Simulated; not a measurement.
A single-point calculation of InBi built on the zincblende prototype with the program, at the level r2SCAN. The cell was relaxed with r2SCAN and then strained (epitaxial +5.11 % in the plane normal to [111], free normal strain -3.88 %), with the atoms relaxed again with r2SCAN; k points keep the names of the unstrained zone.

```yaml
crystal:
  lattice:
    - [-0.2026180672, 3.3509185399, 3.3509185399]
    - [3.3509185399, -0.2026180672, 3.3509185399]
    - [3.3509185399, 3.3509185399, -0.2026180672]
  atoms:
    - { symbol: In, position: [-0.0055728221, -0.0055728221, -0.0055728221] }
    - { symbol: Bi, position: [0.2555728221, 0.2555728221, 0.2555728221] }
kpoints:
  mp_grid: { grid: [6, 6, 6] }
  band_path:
    path:
      - [0.0, 0.0, 0.0]
      - [-0.5, -0.5, 0.0]
      - [-0.375, -0.375, 0.25]
      - [-0.375, 0.0, 0.375]
      - [0.0, 0.0, 0.5]
      - [-0.5, -0.25, 0.25]
      - [-0.065104, 0.0, 0.065104]
      - [0.5, 0.5, 0.5]
    npoints: 1
hamiltonian:
  xc: r2scan
scf:
  occupations: { method: fermi_dirac, width: 0.02 }
  n_extra_bands: 4
output:
  forces: true
  stress: true
  eigenvalues: true
```

Some lines of the output have been replaced by numbered gaps.
```
Pseudopotential: In, paw, valence charge 13, recommended cutoff 500 eV (meta_gga)
Pseudopotential: Bi, paw, valence charge 15, recommended cutoff 500 eV (meta_gga)
Functional definition: r2SCAN
Crystal: 2 atoms, lattice volume = 82.070 Å³
Basis set: ecut = 500 eV, 2095 PW (Γ)
Bands: 18, of which v1, the nominal top of the filled ones, is band 14 counted from 1 (13 counted from 0)
Symmetry: 6 space group operations
Space group: R3m (ITA 160)
k-points: 32 of 216 (time reversal used)
SCF converged after 6 iterations
Free energy (F): -18022.948409 eV
Internal energy: -18022.947618 eV  (E = F + TS)
E sigma→0 (E₀):  -18022.948013 eV
Entropy (-TS):   -0.000790 eV (-0.395 meV/atom)
[1]
--- Stress (GPa, compression-positive) ---
[2]
--- Band table (eV; the first three rows and the last of 32) ---
[3]
```

The rows of the band table are 0: (0, 0, 0) = Γ, 1: (0, 0, 1/6), 2: (0, 0, 1/3), 31: (-1/2, -1/2, -1/2).

**Question.** What stood in the gaps? They hold the Fermi energy and the band table, the stress.

**Answer.**
```
[1]
Fermi energy:    6.047123 eV
[2]
       -1.902665       0.959632       0.959632
        0.959632      -1.902665       0.959632
        0.959632       0.959632      -1.902665
  P = ⅓ Tr σ = -1.9027 GPa (-19.027 kbar)
[3]
  k-point 0: bands = […, -8.9458, -8.9458, -5.5347, 4.1246, 5.9540, 5.9540, 6.4390, 9.0440, 9.0440, 9.6407]
  k-point 1: bands = […, -8.9468, -8.9458, -5.3706, 2.8935, 5.7137, 6.0469, 6.5120, 9.4645, 9.4925, 10.0119]
  k-point 2: bands = […, -8.9485, -8.9451, -4.9886, 1.3373, 5.3487, 5.6404, 6.4238, 10.0357, 10.1027, 11.4366]
  k-point 31: bands = […, -8.9442, -8.9442, -4.5429, 0.9002, 4.9415, 4.9415, 5.4982, 9.7757, 9.7757, 11.8048]
```
The trailing digits, and the zero of the energies, depend on the potentials and thresholds.

With r2SCAN the bands overlap by 0.71 eV (counted from 1, band 14 peaks at Γ–K (0.17 of the way from Γ) and band 15 bottoms out at k = (1/2, 1/2, 1/2)): no gap. The gap is the least over the mesh and the extra points. The mean pressure at these positions is -1.90 GPa, compression counted positive.

Command: `dft run input.yaml --threads 4 --pin off --max-ram 3686MiB --backend cpu --events-out ev --progress --plain --runs-dir out`. Wall time 7 s on 4 threads of Arm Neoverse N1, on a shared host; peak host memory 0.6 GiB.

Spin-unpolarised throughout. Whether this structure exists isn't addressed.

No spin-orbit coupling is included; it can move band edges with weight on the heavy atoms by tenths of an eV.

Where bands overlap, v1 and c1 are numbered by the electron count and aren't everywhere filled or empty.

Overlapping bands make a metal at that level, for which these meshes are coarse; small forces, stresses and energy differences are uncertain.
